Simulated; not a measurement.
Computed with DFT PBE, scalar-relativistic, plane waves, PAW. Settings: cutoff 420 eV, Γ-centred meshes spaced at most about 0.3 Å⁻¹, and about 0.25 Å⁻¹ or finer for metals (2π included), Gaussian smearing. No spin polarisation.

All energies are static (0 K, no zero-point motion).

Compare these two cells of LiB2, each relaxed at this level.

1. Space group Imma (No. 74), orthorhombic, a = 3.092 Å, b = 5.346 Å, c = 5.347 Å. Around Li lie 12 B at 2.20–2.32 Å; B has 3 B at 1.79–1.86 Å, 1 B at 2.12 Å and 6 Li at 2.20–2.32 Å.

2. Space group Immm (No. 71), orthorhombic, a = 1.775 Å, b = 2.742 Å, c = 9.152 Å. Li has 2 Li at 1.77 Å, 8 B at 2.44 Å, 2 Li at 2.74 Å and 2 B at 2.76 Å; B has 2 B at 1.77 Å and 4 B at 1.88 Å.

Question: Which form is favoured at zero pressure, and by what margin per atom?

Answer: Cell 1 is lower, by 0.36 eV/atom. Cell 1 has space group Imma (No. 74), 7.4 Å³/atom and no gap on its mesh; cell 2 has space group Immm (No. 71), 7.4 Å³/atom and no gap. Counting B atoms around Li (those within 1.25 times the shortest such distance or 1.15 times the sum of covalent radii; a plus sign parts nearer from farther groups), cell 1 has Li 12 and cell 2 has Li 8+2. Cell 1 and cell 2 both hold B–B nets. Even the lower one lies +0.06 eV/atom against the reference forms of the elements (uncorrected), so neither is stable at this level. Both come from invented guesses. The lowest form computed isn't among them: it has space group Cmmm (No. 65), 9.0 Å³/atom and lies 69 meV/atom below the best shown.

Cells relaxed within their symmetry can be saddle points. Some candidate types were left out of the draw beforehand, so a known form may be missing.
